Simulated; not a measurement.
Input

```yaml
crystal:
  lattice:
    - [2.9135167787, 0.0, 0.0]
    - [-1.4567583894, 2.5231795447, 0.0]
    - [0.0, 0.0, 9.636715892]
  atoms:
    - { symbol: Pd, position: [1.0, 1.0, 0.0], spin: 0.387 }
    - { symbol: Pd, position: [1.0, 1.0, 0.5], spin: 0.387 }
    - { symbol: Pd, position: [0.3333333333, 0.6666666667, 0.25], spin: 0.395 }
    - { symbol: Pd, position: [0.6666666667, 0.3333333333, 0.75], spin: 0.395 }
hamiltonian:
  xc: rpbe
  pseudopotentials:
    kind: paw
    paw:
      Pd: "pseudopotentials/Pd.paw"
basis:
  ecutwfc: 420
  fft_grid_basis: typed
kpoints:
  mp_grid: { grid: [14, 14, 4], shift: [0, 0, 0] }
magnetization:
  spin_polarized: true
scf:
  occupations: { method: fermi_dirac, width: 0.05 }
  lower_state_search: "off"
output:
  stress: true
```

Output

```
Engine: dft, x86_64-unknown-linux-gnu
Pseudopotentials: kind: paw
Pseudopotential: Pd, paw, valence charge 18, recommended cutoff 420 eV (normal) 
Functional definition: RPBE
  parameter kappa = 0.804
  parameter beta = 0.06672455060314922
  exchange = rpbe_x(kappa = kappa, mu = beta*pi^2/3)
  correlation = pbe_c(beta = beta)
Crystal: 4 atoms, lattice volume = 70.843 Å³
Basis set: ecut = 420 eV, 1389 PW (Γ)
Bands: 45, of which v1, the nominal top of the filled ones, is band 36 counted from 1 (35 counted from 0)
Symmetry: 24 space group operations
Space group: P63/mmc (ITA 194), of the structure as read, at distance tolerance 4.1e-5 Å
Magnetic group: BNS 194.263 (UNI 1493), of the structure as read, at distance tolerance 4.1e-5 Å
k-points: 72 of 784
Non-local potential: Pd, projectors of the file, l = 0: 2, l = 1: 2, l = 2: 2, l = 3: 1
PAW form: soft (Blöchl's): semilocal exchange-correlation on the pseudo side does not see the compensation charge
PAW frozen core: Pd, regenerated for the run's functional, and the local potential with it (the file was generated under x = pbe(κ = 0.804, μ = 0.2195149727645171), c = pbe(β = 0.06672455060314922))
PAW one-centre angular grid: Pd, 590 points (default); XC on 64 Gauss nodes
Initial density: superposition of atomic densities (chi_scale 0.1, normalization cell)
Starting moments: Σ|m| = 1.564 μB on 4 of 4 sites
Initial wavefunctions: pseudopotential atomic-orbital guess
Functional: x = rpbe, c = pbe(β = 0.06672455060314922)
SCF iter   1: F=—  HF=-27925.294224 eV  |F-HF|=—  |Δ(HF+E_count)|=         —  Δρ=6.89e-2 (↑6.89e-2 ↓6.77e-2)  dr2=1.45e1  dr2_m=1.31e-2  M=1.465 μB ∫|m|=1.492 μB  β_m=0.30  ethr=3.10e-3  ⟨swp⟩=6.1  Hψ=23041  notcnv=0  defer=52
spin=Collinear: Kerker preconditioning applied to the charge; magnetization (m = ρ↑ − ρ↓) channel mixes plain (no charge-response kernel on spin).
SCF iter   2: F=—  HF=-27922.899067 eV  |F-HF|=—  |Δ(HF+E_count)|=    2.40e0  Δρ=3.90e-2 (↑3.64e-2 ↓3.90e-2)  dr2=4.51e0  dr2_m=6.81e-3  M=1.523 μB ∫|m|=1.566 μB  β_m=1.00  ethr=3.10e-3  ⟨swp⟩=2.0  Hψ=11211  notcnv=0  defer=298
SCF iter   3: F=—  HF=-27921.928058 eV  |F-HF|=—  |Δ(HF+E_count)|=   9.71e-1  Δρ=1.37e-2 (↑1.36e-2 ↓1.37e-2)  dr2=2.38e-1  dr2_m=2.03e-3  M=1.559 μB ∫|m|=1.646 μB  β_m=1.00  ethr=3.10e-3  ⟨swp⟩=2.1  Hψ=10128  notcnv=0  defer=299
SCF iter   4: F=—  HF=-27921.951262 eV  |F-HF|=—  |Δ(HF+E_count)|=   2.32e-2  Δρ=4.58e-3 (↑3.21e-3 ↓4.58e-3)  dr2=4.30e-2  dr2_m=1.07e-3  M=1.590 μB ∫|m|=1.696 μB  β_m=0.30  ethr=3.30e-4  ⟨swp⟩=2.0  Hψ=12712  notcnv=0  defer=340
SCF iter   5: F=—  HF=-27921.959732 eV  |F-HF|=—  |Δ(HF+E_count)|=   8.47e-3  Δρ=2.16e-3 (↑2.16e-3 ↓2.07e-3)  dr2=4.15e-3  dr2_m=3.83e-4  M=1.599 μB ∫|m|=1.707 μB  β_m=1.00  ethr=5.98e-5  ⟨swp⟩=1.0  Hψ=6140  notcnv=0  defer=340
SCF iter   6: F=—  HF=-27921.961677 eV  |F-HF|=—  |Δ(HF+E_count)|=   1.95e-3  Δρ=1.67e-3 (↑1.67e-3 ↓1.53e-3)  dr2=2.60e-3  dr2_m=9.73e-5  M=1.615 μB ∫|m|=1.731 μB  β_m=1.00  ethr=5.77e-6  ⟨swp⟩=1.3  Hψ=6716  notcnv=0  defer=340
SCF iter   7: F=—  HF=-27921.964569 eV  |F-HF|=—  |Δ(HF+E_count)|=   2.89e-3  Δρ=4.67e-4 (↑3.28e-4 ↓4.67e-4)  dr2=2.33e-4  dr2_m=3.74e-5  M=1.625 μB ∫|m|=1.746 μB  β_m=0.30  ethr=3.61e-6  ⟨swp⟩=2.4  Hψ=9819  notcnv=0  defer=340
Mixer restart at iter 7: flushing history
spin-set hold released at iteration 7 (site moments contracting): the magnetisation degrees of freedom join the quasi-Newton model from the next iteration; the mixer history was flushed
SCF iter   8: F=—  HF=-27921.964907 eV  |F-HF|=—  |Δ(HF+E_count)|=   3.38e-4  Δρ=4.16e-4 (↑2.78e-4 ↓4.16e-4)  dr2=1.16e-4  dr2_m=4.28e-5  M=1.629 μB ∫|m|=1.751 μB  β_m=0.65  ethr=3.23e-7  ⟨swp⟩=1.0  Hψ=6140  notcnv=0  defer=340
SCF iter   9: F=—  HF=-27921.965327 eV  |F-HF|=—  |Δ(HF+E_count)|=   4.20e-4  Δρ=5.85e-4 (↑3.12e-4 ↓5.85e-4)  dr2=6.97e-4  dr2_m=4.78e-5  M=1.638 μB ∫|m|=1.764 μB  β_m=0.63  ethr=1.61e-7  ⟨swp⟩=2.1  Hψ=9077  notcnv=0  defer=340
SCF iter  10: F=—  HF=-27921.965333 eV  |F-HF|=—  |Δ(HF+E_count)|=   5.50e-6  Δρ=1.70e-4 (↑1.70e-4 ↓1.51e-4)  dr2=1.45e-5  dr2_m=1.42e-5  M=1.643 μB ∫|m|=1.771 μB  β_m=0.82  ethr=1.61e-7  ⟨swp⟩=2.1  Hψ=8854  notcnv=0  defer=340
SCF iter  11: F=—  HF=-27921.965343 eV  |F-HF|=—  |Δ(HF+E_count)|=   9.88e-6  Δρ=6.98e-5 (↑2.12e-5 ↓6.98e-5)  dr2=3.87e-6  dr2_m=7.88e-7  M=1.646 μB ∫|m|=1.776 μB  β_m=0.74  ethr=2.02e-8  ⟨swp⟩=2.4  Hψ=10218  notcnv=0  defer=340
iter 12 did not close the SCF: its close was put off for a magnetic moment that had not settled (scf_convergence_deferred on its scf_iter line)
SCF iter  12: F=-27921.965342 eV  HF=-27921.965342 eV  |F-HF|=1.50e-8  |Δ(HF+E_count)|=   3.11e-7  Δρ=8.30e-6 (↑4.54e-6 ↓8.30e-6)  dr2=8.04e-8  dr2_m=9.18e-9  M=1.647 μB ∫|m|=1.777 μB  β_m=0.87  ethr=1.39e-10  ⟨swp⟩=2.3  Hψ=22437  notcnv=0
SCF iter  13: F=-27921.965342 eV  HF=-27921.965342 eV  |F-HF|=1.91e-9  |Δ(HF+E_count)|=   3.42e-8  Δρ=2.76e-6 (↑2.36e-6 ↓2.76e-6)  dr2=1.61e-8  dr2_m=9.32e-10  M=1.647 μB ∫|m|=1.777 μB  ethr=1.12e-10  ⟨swp⟩=2.0  Hψ=18580  notcnv=0
SCF 1 converged in 13 iterations: F = -27921.965342 eV  dr2 = 1.61e-8
SCF converged after 13 iterations
Magnetization: 1.6473 μB (36.8236 up, 35.1764 down)
Absolute magnetization: 1.7775 μB (∫|ρ↑−ρ↓|, with the PAW one-centre terms)
Spin contamination: 0.0073 ħ² per cell (⟨S²⟩ above its minimum at these occupations)
Per-site moments (μB) at R_I (Å): [(0.4202621900455899, 1.2018256712122248), (0.42026219004559, 1.2018256712122248), (0.43319766774764, 1.2018256712122248), (0.4331976677476397, 1.2018256712122248)]
Free energy (F): -27921.965342 eV
Harris-Foulkes:  -27921.965342 eV  (|F-HF|=1.91e-9)
Internal energy: -27921.902132 eV  (E = F + TS)
E sigma→0 (E₀):  -27921.933737 eV
Entropy (-TS):   -0.063211 eV (-15.803 meV/atom)
Fermi energy:    15.555159 eV
--- Per-component energies (eV) ---
  E_band       = -813.413130
  E_kinetic    = 2044.117431
  E_local      = -8014.414803  (includes V_loc(G=0)·N_el)
  E_nonlocal   = 867.949432
  E_hartree    = 3221.642758
  E_xc         = -669.648733
  E_vxc        = -837.876033  (∫ρ·V_xc dr)
  E_paw        = -15032.292852  (= ΣΔE_a)
  E_vpaw       = -1316.485434  (= ΣTr[D̂ρ^β])
  E_aug_tail   = 0.000806  (compensation charges beyond the density's cutoff)
  E_ewald      = -10338.820803
  E_core_change = -0.435366  (= ΣΔE_core)
  E_smearing   = -0.063211  (= −TS)
  E_closure    = 0.000000  (closes the sum)
  Σ components = -27921.965342   (vs F -27921.965342, Δ=0.00e0)
--- Stress (GPa, compression-positive) ---
      -11.693125       0.000000       0.000000
        0.000000     -11.693125       0.000000
        0.000000       0.000000     -12.120492
  P = ⅓ Tr σ = -11.8356 GPa (-118.356 kbar)
```

Run time: the RPBE equation of state behind this (4 atoms in its input) took 18 s of wall time on 2 threads (processor not recorded). The program was a development build.
